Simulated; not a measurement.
LaN: how the result moves with the method

System: LaN in a typed cell, space group P4/nmm, 4 atoms, 18.72 Å³ an atom.

Lattice vectors (Å):
```
 0.0000  5.3100  5.3100
 2.6550  0.0000  2.6550
 2.6550  0.0000 -2.6550
```

```json
{"atom": "La1", "x": "0.9935", "y": "0.0065", "z (fractional)": "0.9935"}
{"atom": "N2", "x": "0.5226", "y": "0.4774", "z (fractional)": "0.5226"}
{"atom": "La3", "x": "0.5065", "y": "0.9935", "z (fractional)": "0.0065"}
{"atom": "N4", "x": "0.9774", "y": "0.5226", "z (fractional)": "0.4774"}
```

DFT with all electrons, LAPW (development build of 0.2); PBE, scalar-relativistic, point nuclei, basis target 0.25 meV an atom. Sampling: 4×8×8 Γ-centred k-points, Fermi–Dirac smearing of 0.1 eV. No spin polarisation. The k mesh is on the coarse side. Atoms are numbered as listed.

Forces (eV/Å): La1 (0.000, 0.017, 0.000); N2 (0.000, -0.124, 0.000); La3 (0.000, -0.017, 0.000); N4 (0.000, 0.124, 0.000).

Pressure 0.23 GPa; stress xx yy zz yz xz xy (GPa, compression positive): -0.26 1.21 -0.26 0.00 0.00 0.00.

Question: The same cell and mesh with Dirac core shells (La 2p 3d 3p) and a basis target of 0.025 meV: how does the result move from the first run?

Answer: The pressure stays at 0.23 GPa, and the forces stay within 0.001 eV/Å.

Of two timed runs behind this (PBE single point; inputs of 4 atoms), the shorter took 36 s of wall time and the longer 3.1 min, on one thread (processor not recorded). Launch command: `dft run in.yaml --backend cpu --pin off --plain --threads 1 --events-out e.ndjson --runs-dir o`. The hosts were shared with other jobs, which can slow a run.
